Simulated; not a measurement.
This CdO structure is the end of a relaxation. The cell was found from a structure generator's guess, not taken from experiment.

All numbers below come from DFT PBE, scalar-relativistic, plane waves, PAW. Cutoff 420 eV, Γ-centred mesh, Gaussian smearing, no spin polarisation.

```cif
data_structure
_symmetry_space_group_name_H-M 'P 1'
_symmetry_Int_Tables_number 1
_cell_length_a 3.6460
_cell_length_b 3.6460
_cell_length_c 11.7559
_cell_angle_alpha 90.000
_cell_angle_beta 90.000
_cell_angle_gamma 120.000
_cell_volume 135.34
loop_
_atom_site_label
_atom_site_type_symbol
_atom_site_fract_x
_atom_site_fract_y
_atom_site_fract_z
_atom_site_occupancy
Cd1 Cd 0.66667 0.33333 0.84467 1
Cd2 Cd 0.33333 0.66667 0.34467 1
Cd3 Cd 0.00000 0.00000 0.59494 1
Cd4 Cd 0.00000 0.00000 0.09494 1
O1 O 0.66667 0.33333 0.65542 1
O2 O 0.33333 0.66667 0.15542 1
O3 O 0.00000 0.00000 0.40497 1
O4 O 0.00000 0.00000 0.90497 1
```

Formation energies are uncorrected and refer to the elements' standard structures at the same level (O₂ as a molecule).

Question: Find its symmetry and describe it.

Answer: P6_3mc (No. 186). Conventional cell: a = 3.646 Å, c = 11.756 Å. Cd on its first site is surrounded by 4 O at 2.22 Å; around Cd on its second site lie 4 O at 2.22–2.23 Å; O on its first site has 4 Cd at 2.22 Å; O on its second site is surrounded by 4 Cd at 2.22–2.23 Å.

Question: What is its formation energy per atom?

Answer: −1.00 eV/atom. Whether it is stable depends on the other phases of the system, which aren't compared here.

Question: Is it a metal?

Answer: There is no gap on the 12×12×4 mesh, but valence and conduction bands meet within 0.015 eV, so at this level it has a zero gap rather than a metal's Fermi surface.

The last run used a 12×12×4 mesh (in the run's order of axes) for its 8-atom cell and Gaussian smearing of 0.10 eV. The zero gap may come from the functional, which often closes small gaps. A later test with randomly moved atoms came back to the same energy, though modes that don't fit the test's cell weren't probed.

Wall times with 8 atoms in the input, where recorded: PBE single point (3 runs), 3 to 10 s each; PBE cell relaxation, 24 s. They ran on 4 threads of Arm Neoverse V2. Launch command: `dft run input.yaml --threads 4 --pin off --max-ram 8192MiB --backend cpu --events-out ev --progress --plain --runs-dir out`. Each time covers all that its run computed. The hosts were shared, so the times are rough. The program was a development build.
